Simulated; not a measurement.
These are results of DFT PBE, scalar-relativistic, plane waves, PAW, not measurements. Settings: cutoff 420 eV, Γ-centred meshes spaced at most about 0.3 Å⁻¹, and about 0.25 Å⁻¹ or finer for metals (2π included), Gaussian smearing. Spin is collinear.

Each guess is relaxed in cell and atoms at zero pressure, on a coarse mesh first where it starts far from rest and then on a converged one. The steps can't lower the symmetry of the start, but it can rise. Energies are static (0 K, no zero-point motion).

Two unrelaxed guesses for MgAuC4N4:

Guess 1.

```xyz
10
Lattice="5.9606 0.0000 0.0000 0.0000 5.9606 0.0000 0.0000 0.0000 5.9606" Properties=species:S:1:pos:R:3 pbc="T T T"
Mg    2.9803    2.9803    2.9803
C     1.1068    1.1068    1.1068
C     1.1068    4.8538    4.8538
C     4.8538    1.1068    4.8538
C     4.8538    4.8538    1.1068
Au    0.0000    0.0000    0.0000
N     1.7823    1.7823    1.7823
N     1.7823    4.1783    4.1783
N     4.1783    1.7823    4.1783
N     4.1783    4.1783    1.7823
```

Guess 2.

```xyz
10
Lattice="5.9554 0.0000 0.0000 0.0000 5.9554 0.0000 0.0000 0.0000 5.9554" Properties=species:S:1:pos:R:3 pbc="T T T"
Mg    0.0000    0.0000    0.0000
C     1.1431    1.1431    1.1431
C     1.1431    4.8122    4.8122
C     4.8122    1.1431    4.8122
C     4.8122    4.8122    1.1431
Au    2.9777    2.9777    2.9777
N     1.8187    1.8187    1.8187
N     1.8187    4.1367    4.1367
N     4.1367    1.8187    4.1367
N     4.1367    4.1367    1.8187
```

Problem. Which guess leads to the lower structure, and by how much?

Solution. Guess 1 ends lower, by 271 meV/atom. Guess 1: P-43m at 21.2 Å³/atom → P-43m at 23.0 Å³/atom; Guess 2: P-43m at 21.1 Å³/atom → P-43m at 25.4 Å³/atom. The shortest distance is 1.17 Å (C–N) in the end of guess 1 and 1.17 Å (C–N) in the end of guess 2. End of guess 1. Conventional cell: a = 6.126 Å. Mg is surrounded by 4 N at 2.05 Å; C has 1 N at 1.17 Å and 1 Au at 2.09 Å; Au is surrounded by 4 C at 2.09 Å; N has 1 C at 1.17 Å and 1 Mg at 2.05 Å. End of guess 2. Conventional cell: a = 6.334 Å. Mg has 4 C at 2.18 Å; around C lie 1 N at 1.17 Å and 1 Mg at 2.18 Å; around Au lie 4 N at 2.14 Å; around N lie 1 C at 1.17 Å and 1 Au at 2.14 Å.

Ends held by symmetry can be saddle points. Even the lowest of the cells shown lies +0.34 eV/atom against the elements. These runs have no spin–orbit coupling, which can matter for Au. The magnetic state reached may not be the lowest. Some types were kept out of the candidates beforehand, so the set may lack a known form.
